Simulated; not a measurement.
All numbers below come from DFT PBE, scalar-relativistic, plane waves, PAW. All cells share a 420 eV cutoff and Γ-centred k meshes spaced about 0.3 Å⁻¹ or finer (0.25 for metals, 2π included). No spin polarisation.

All energies are static (0 K, no zero-point motion).

Compare these two cells of Ta7Ti, each relaxed at this level.

A.

```
Ti Ta
1.0
     1.65952   -2.33566    0.00000
     1.65952    2.33566    0.00000
     0.00000    0.00000   18.71164
Ti Ta
1 7
Direct
  0.00000 0.00000 0.00000
  0.50000 0.50000 0.87624
  0.00000 0.00000 0.75132
  0.50000 0.50000 0.37453
  0.00000 0.00000 0.50000
  0.50000 0.50000 0.62547
  0.50000 0.50000 0.12376
  0.00000 0.00000 0.24868
```

B.

```
Ti Ta
1.0
     3.31476    0.00000    0.00000
     0.00000    3.31476    0.00000
     0.00000    0.00000   13.21492
Ti Ta
1 7
Direct
  0.00000 0.00000 0.00000
  0.50000 0.50000 0.87578
  0.00000 0.00000 0.75257
  0.50000 0.50000 0.62632
  0.00000 0.00000 0.50000
  0.50000 0.50000 0.12422
  0.00000 0.00000 0.24743
  0.50000 0.50000 0.37368
```

Question: Which arrangement of the elements on these sites is preferred, and by what margin?

Answer: A is lower, by 9 meV/atom. The two share one framework of sites and differ in which element sits where. A has Ti and Ta ordered on bcc sites, space group Cmmm (No. 65), 18.1 Å³/atom and no gap on its mesh; B has Ti and Ta ordered on bcc sites, space group P4/mmm (No. 123), 18.2 Å³/atom and no gap. Counting all near atoms (those within 1.25 times the shortest distance at each site; a plus sign parts nearer from farther groups), A and B both have Ta 8+6, Ti 8+6. Both come from trial cells of a structure search.

The k mesh leaves some 4 meV/atom of noise in the energy of each metallic cell. Spin–orbit coupling, which can matter for Ta, is left out. Trial moments fell under 0.15 μB along the way in Cmmm and P4/mmm; another start might hold them. Cells relaxed within their symmetry can be saddle points.

Wall time of the runs with 8 atoms in the input, where recorded: PBE single point (2 runs), 29 to 30 s each; PBE cell relaxation (2 runs), 1.8 to 3.3 min each. They ran on one thread of AMD EPYC 7R43 (Zen 3). Launch command: `dft run input.yaml --threads 1 --pin off --max-ram 2560MiB --backend cpu --events-out ev --progress --plain --runs-dir out`. This isn't a like-for-like benchmark. The hosts were shared with other jobs. The program was a development build.
